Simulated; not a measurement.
# FeNi: single point with the program

System: FeNi, 2 atoms in the cell.

Input (lattice in Å, positions in fractions of it)
```yaml
crystal:
  lattice:
    - [2.53, 0, 0]
    - [0, 2.53, 0]
    - [0, 0, 3.58]
  atoms:
    - { symbol: Fe, position: [0, 0, 0], spin: 3, spin_axis: [1, 0, 0] }
    - { symbol: Ni, position: [0.5, 0.5, 0.5], spin: 1, spin_axis: [1, 0, 0] }
kpoints:
  mp_grid: { grid: [8, 8, 6] }
hamiltonian:
  xc: pbe
  pseudopotentials:
    kind: all_electron
    nuclear_model: point
    lapw: { basis_error: "0.25 meV" }
scf:
  occupations: { method: fermi_dirac, width: 0.1 }
  convergence: { dr2_threshold: "1e-9 eV" }
  max_iter: 300
output:
  forces: true
  stress: true
magnetization:
  noncollinear: true
  spin_orbit: true
```

Level of theory: PBE with spin–orbit coupling, all-electron LAPW, point nucleus (development build).

What the run gave

```json
{
  "Pressure": "-1.83 GPa",
  "Smearing term TS": "22.0 meV/atom",
  "Net spin moment": "3.34 μB",
  "Electrons in bands": "34",
  "Irreducible k-points": "100",
  "CPU time": "roughly 10 core-minutes on a shared host"
}
```

Stress tensor in GPa, compression positive:
```
-1.87  0.00  0.00
 0.00 -1.87  0.00
 0.00  0.00 -1.76
```

The k-mesh is modest, so these values aren't fully converged in k. One magnetic order was tried; another may lie lower.
